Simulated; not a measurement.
**Energy ranking of GdY₂O₂ structures**

All numbers below come from an electronic-structure code, DFT PBE, scalar-relativistic, plane waves, PAW. All cells share a 420 eV cutoff and Γ-centred k meshes spaced at most about 0.3 Å⁻¹ (about 0.25 or finer for metals, 2π included). Spin is collinear.

Energies over the elements count from the elements' standard structures at the same level (O₂ as a molecule), with no fitted energy shifts.

All energies are static (0 K, no zero-point motion). Larger cells and other orderings weren't all tried, so the list isn't exhaustive. Weakly bound directions are ill-defined at this level, which has no dispersion term (P6/mmm at 56.8 Å³/atom), and this can change margins and order among such cells. The 4f shell of Gd is treated without a Hubbard U, which places its levels poorly. Another magnetic order may lie lower.

Invented guesses were relaxed alike, and ends that match in structure, energy and magnetic state were merged. ΔE counts from the first row. Coordination counts O atoms around Gd and Y (those within 1.25 times the shortest such distance or 1.15 times the sum of covalent radii; the shortest distance is added where it is long for a bond). The ends were matched against large subsets of the Crystallography Open Database and the Materials Project, so a missing match doesn't prove that a structure is unreported.

| # | reached from | type and space group | atoms | Å³/atom | coordination | ΔE (meV/atom) | gap on mesh (eV) | moments | in databases |
| --- | --- | --- | --- | --- | --- | --- | --- | --- | --- |
| 1 | CaCd2As2 type (P-3m1) | P-3m1 (No. 164) | 5 | 18.3 | Gd 6, Y 3 | 0 | 0.00 | parallel, 6.7 μB | no match |
| 2 | CeMg2Si2 type (P4/mmm) | P4/mmm (No. 123) | 5 | 20.7 | Gd 8 from 3.4 Å, Y 4 | 896 | 0.00 | parallel, 7.2 μB | no match |
| 3 | random cell | P6/mmm (No. 191) | 5 | 31.1 | Gd 12 from 4.3 Å, Y 2 | 1020 | 0.00 | parallel, 7.2 μB | no match |
| 4 | random cell | P6/mmm (No. 191) | 5 | 56.8 | Gd 2, Y 6 from 4.0 Å | 2244 | 0.00 | opposed, unequal moments (Gd +6.2, Y -0.2, O -0.3 μB) | no match |

The lowest: Space group P-3m1 (No. 164), trigonal, a = 3.487 Å, c = 8.673 Å. Y is surrounded by 3 O at 2.50 Å, 3 Gd at 3.47 Å and 9 Y at 3.49–3.63 Å; Gd is surrounded by 6 O at 2.42 Å, 6 Y at 3.47 Å and 6 Gd at 3.49 Å; O is surrounded by 3 Gd at 2.42 Å and 3 Y at 2.50 Å. Its energy over the elements is −2.20 eV/atom. It lies below the elements, which doesn't yet make it stable against other compounds or structures. An observed structure of this formula, if there is one, may be missing.

Space group P-3m1 (No. 164). a = 3.487 Å, b = 3.487 Å, c = 8.673 Å, α = 90.00°, β = 90.00°, γ = 120.00°
```
atom  site  symmetry       x       y       z
   Y    2d       3m.  0.3333  0.6667  0.6744
  Gd    1a      -3m.  0.0000  0.0000  0.0000
   O    2d       3m.  0.3333  0.6667  0.1548
```

The second: Space group P4/mmm (No. 123), tetragonal, a = 4.116 Å, c = 6.120 Å. Y is surrounded by 4 O at 2.43 Å, 4 Y at 2.91 Å and 4 Gd at 3.69 Å; Gd has 8 O at 3.41 Å and 8 Y at 3.69 Å; O is surrounded by 4 Y at 2.43 Å, 1 O at 2.59 Å and 4 Gd at 3.41 Å. Counting O atoms around Gd and Y, the first has Gd 6, Y 3 and the second has Gd 8 from 3.4 Å, Y 4. Cells relaxed within their symmetry can be saddle points. Some candidate types were left out of the draw beforehand, so a known form may be missing.
